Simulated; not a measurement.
5 guesses for SbAsN₂ and where they end

Method: DFT PBE, scalar-relativistic, plane waves, PAW. All cells share a 420 eV cutoff and Γ-centred k meshes spaced at most about 0.3 Å⁻¹ (about 0.25 or finer for metals, 2π included). No spin polarisation in the final relaxations.

Each guess was relaxed in cell and atoms at zero pressure, within the symmetry of its start. Temperature and zero-point effects are left out. Coordination counts N atoms around As and Sb (those within 1.25 times the shortest such distance or 1.15 times the sum of covalent radii; a plus sign parts nearer from farther groups; the shortest distance is added where it is long for a bond).

| guess | made from | start group | V start (Å³/atom) | end group | V end (Å³/atom) | coordination at the end | gap on mesh (eV) | E over the lowest end (meV/atom) |
| --- | --- | --- | --- | --- | --- | --- | --- | --- |
| 1 | TaPbSe2 type | P-6m2 | 17.1 | P-6m2 | 14.7 | Sb 6, As 2 | 0 | 187 |
| 2 | random cell | P-3m1 | 40.1 | P-3m1 | 13.6 | Sb 6 from 3.0 Å, As 6 | 0 | 232 |
| 3 | B2AsP type | P-4m2 | 16.1 | P-4m2 | 15.0 | Sb 4 from 2.7 Å, As 4 | 0 | 0 |
| 4 | random cell | P4mm | 22.9 | ? | ? | ? | ? | ? |
| 5 | Ba2TeO type | P4/nmm | 20.8 | P4/nmm | 15.2 | Sb 4+1 from 2.7 Å, As 1+4 | 0 | 187 |

Guess 4 as it starts:

Space group P4mm (No. 99). a = 4.213 Å, b = 4.213 Å, c = 5.168 Å, α = 90.00°, β = 90.00°, γ = 90.00°
| atom | site | symmetry | x | y | z |
| --- | --- | --- | --- | --- | --- |
| Sb | 1a | 4mm | 0.0000 | 0.0000 | 0.3855 |
| As | 1b | 4mm | 0.5000 | 0.5000 | 0.9119 |
| N | 1b | 4mm | 0.5000 | 0.5000 | 0.2316 |
| N | 1b | 4mm | 0.5000 | 0.5000 | 0.5922 |

**Question.** Fill in the missing row: what does this guess relax into, and where does it rank?

**Answer.** It ends in space group P4/mmm (No. 123), with a = 3.048 Å, c = 6.318 Å, 14.7 Å³/atom and no gap. It lies 0.45 eV/atom over the lowest end, above guess 2 and so the highest of the set. Counting N atoms around As and Sb, this end has Sb 8, As 2 and the lowest (guess 3) has Sb 4 from 2.7 Å, As 4. This end and the lowest (guess 3) both hold Sb–Sb nets.

```yaml
crystal:
  lattice:
    - [3.04769, 0.00000, 0.00000]
    - [0.00000, 3.04769, 0.00000]
    - [0.00000, 0.00000, 6.31840]
  atoms:
    - { symbol: Sb, position: [0.00000, 0.00000, 0.00000] }
    - { symbol: As, position: [0.50000, 0.50000, 0.50000] }
    - { symbol: N, position: [0.50000, 0.50000, 0.80968] }
    - { symbol: N, position: [0.50000, 0.50000, 0.19032] }
```

The zero of energy is the elements' standard structures at the same level (N₂ as a molecule); no fitted shifts are applied.

**Question.** Is the lowest end bound against the elements?

**Answer.** No: its formation energy is +0.71 eV/atom. A positive value: parting into the elements would lower its energy.

For metals, differences of a few meV/atom aren't resolved. These runs have no spin–orbit coupling, which can matter for Sb. The zero gap of P4/nmm may come from the functional, which often closes small gaps. The reference form of As is held partly by dispersion forces, which this level lacks. Cells relaxed within their symmetry can be saddle points. A lower structure may well exist outside this small set. Some candidate types were left out of the draw beforehand, so a known form may be missing.

Run times: 5 of the runs behind this (PBE cell relaxation; inputs of 4 to 8 atoms) took 2.3 to 5.2 min of wall time each (median 4.3 min), on one thread of Intel Xeon at 2.7 GHz. Launch command: `dft run input.yaml --threads 1 --pin off --max-ram 2560MiB --backend cpu --events-out ev --progress --plain --runs-dir out`. The hosts were shared, and the program was a development build.
